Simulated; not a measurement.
# Energy ranking of InBi3O structures

Computed with DFT PBE, scalar-relativistic, plane waves, PAW. All cells share a 420 eV cutoff and Γ-centred k meshes spaced at most about 0.3 Å⁻¹ (about 0.25 or finer for metals, 2π included). No spin polarisation.

Energies over the elements count from the elements' standard structures at the same level (O₂ as a molecule), with no fitted energy shifts.

Temperature and zero-point effects are left out. Only the structures computed here compete, so a lower one can exist. Spin–orbit coupling, which can matter for Bi, is left out.

Invented guesses were relaxed alike, and ends that match in structure were merged. ΔE counts from the first row. Coordination counts Bi or In atoms around O (for each partner element, those within 1.25 times its shortest distance or 1.15 times the sum of covalent radii, where it is the nearest in units of that sum or under 1.3; the shortest distance is added where it exceeds 1.18 times the sum of covalent radii). The ends were matched against large subsets of the Crystallography Open Database and the Materials Project, so a missing match doesn't prove that a structure is unreported.

| # | reached from | type and space group | atoms | Å³/atom | coordination | ΔE (meV/atom) | gap on mesh (eV) | in databases |
| --- | --- | --- | --- | --- | --- | --- | --- | --- |
| 1 | a cell proposed by chemical analogy | P4/nmm (No. 129) | 10 | 25.5 | O 4 | 0 | 0.00 | no match |
| 2 | random cell | I4mm (No. 107) | 5 | 29.5 | O 2 | 237 | 0.00 | no match |
| 3 | a cell proposed by chemical analogy | antiperovskite, Pm-3m (No. 221) | 5 | 25.9 | O 6 from 2.5 Å | 258 | 0.00 | no match |

The lowest: Space group P4/nmm (No. 129), tetragonal, a = 3.921 Å, c = 16.597 Å. In has 4 O at 2.22 Å, 4 In at 3.48 Å, 4 Bi at 3.58 Å, 4 In at 3.92 Å and 2 Bi at 4.16–4.36 Å; around Bi on its first site lie 8 Bi at 3.36–3.47 Å, 5 Bi at 3.92–4.09 Å and 1 In at 4.16 Å; Bi on its second site is surrounded by 8 Bi at 3.42–3.47 Å and 6 Bi at 3.92–4.09 Å; Bi on its third site is surrounded by 4 Bi at 3.36 Å, 4 In at 3.58 Å, 4 O at 3.85 Å and 5 Bi at 3.92–3.99 Å; O has 4 In at 2.22 Å, 4 O at 2.77 Å and 4 Bi at 3.85 Å. Its energy over the elements is −0.33 eV/atom. It lies below the elements, which doesn't yet make it stable against other compounds or structures. An observed structure of this formula, if there is one, may be missing.

```cif
data_structure
_symmetry_space_group_name_H-M 'P4/nmm:1'
_symmetry_Int_Tables_number 129
_cell_length_a 3.9207
_cell_length_b 3.9207
_cell_length_c 16.5973
_cell_angle_alpha 90.000
_cell_angle_beta 90.000
_cell_angle_gamma 90.000
_cell_volume 255.13
loop_
_atom_site_label
_atom_site_type_symbol
_atom_site_symmetry_multiplicity
_atom_site_Wyckoff_symbol
_atom_site_fract_x
_atom_site_fract_y
_atom_site_fract_z
_atom_site_occupancy
In1 In 2 c 0.50000 0.00000 0.93686 1
Bi1 Bi 2 c 0.50000 0.00000 0.68625 1
Bi2 Bi 2 c 0.00000 0.50000 0.56012 1
Bi3 Bi 2 c 0.00000 0.50000 0.80030 1
O1 O 2 a 0.50000 0.50000 0.00000 1
```

The second: Space group I4mm (No. 107), tetragonal, a = 6.329 Å, c = 7.364 Å. In has 1 O at 2.02 Å and 5 Bi at 3.18–3.27 Å; around Bi on a site of symmetry 2mm lie 2 In at 3.18 Å, 2 Bi at 3.24 Å, 2 O at 3.45 Å, 2 Bi at 3.68 Å and 2 O at 3.92 Å; Bi on a site of symmetry 4mm has 1 O at 2.07 Å, 4 Bi at 3.24 Å and 1 In at 3.27 Å; O has 1 In at 2.02 Å, 1 Bi at 2.07 Å, 4 Bi at 3.45 Å and 4 Bi at 3.92 Å. Counting Bi or In atoms around O, the first has O 4 and the second has O 2. Cells relaxed within their symmetry can be saddle points.

```xyz
5
Lattice="-3.1647 3.1647 3.6818 3.1647 -3.1647 3.6818 3.1647 3.1647 -3.6818" Properties=species:S:1:pos:R:3 pbc="T T T"
In    0.0000    0.0000    3.6881
Bi    3.1647    0.0000    3.3994
Bi    0.0000    3.1647    3.3994
Bi    0.0000    0.0000    0.4201
O     0.0000    0.0000    5.7097
```

Some structure types and database cells were kept out of the candidates from the start, so a known form may be missing.
